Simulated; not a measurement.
# Two states of K2NaCrF6

```
Cr F K Na
1.0
     5.95811    0.00000    0.00000
     3.04964   -5.16715    0.00000
     0.00000    0.00000   14.52515
Cr F K Na
1 6 2 1
Direct
  0.18588 0.22373 0.20049
  0.52012 0.05916 0.27161
  0.04729 0.51045 0.27046
  0.88447 0.37777 0.13151
  0.36392 0.91115 0.12592
  0.34191 0.36768 0.12424
  0.03951 0.05504 0.27021
  0.53818 0.53065 0.27652
  0.86696 0.87039 0.11383
  0.53520 0.52509 0.03347
```

Level: r2SCAN, with U_eff = 1.6 eV on Cr d (all-electron-ortho-atomic projectors); 500 eV; 4×4×1 (shifted by 0.5, 0, 0 steps) mesh; gaussian occupations (width 0.017 eV); the program, fixed geometry.

State A: no moments (no spin polarisation). State B: Cr1 up (collinear spin).

Task: Which state is lower, and how do they differ?

Result: State B is lower by 352.2 meV an atom at zero smearing.

| state | free energy (meV/atom) | largest moment in a small sphere (μB) | net moment (μB/cell) | gap on mesh (eV) | pressure (GPa) | largest force (eV/Å) |
| --- | --- | --- | --- | --- | --- | --- |
| A | 352.1 | 0.00 | 0.00 | metal | -1.1 | 3.61 |
| B | 0.0 | 2.29 | 3.00 | 1.32 | -0.5 | 3.94 |

Origin: a slab in vacuum, so it need not be a known compound. Caveats: the exchange-correlation potential is rough where the density is thin; an odd or shifted mesh can miss the band edges, so this level's true gap may be smaller; atoms or cell far from equilibrium; stress is the mean over slab and vacuum; the stability of the state was not judged; odd electron count without spin polarisation, so a magnetic state may lie lower; the k mesh is coarse if the cell is a metal.

Of two timed runs behind this (inputs of 10 atoms), the shorter took 1.8 min of wall time and the longer 3.9 min, on 2 threads (processor not recorded). The program was a development build.
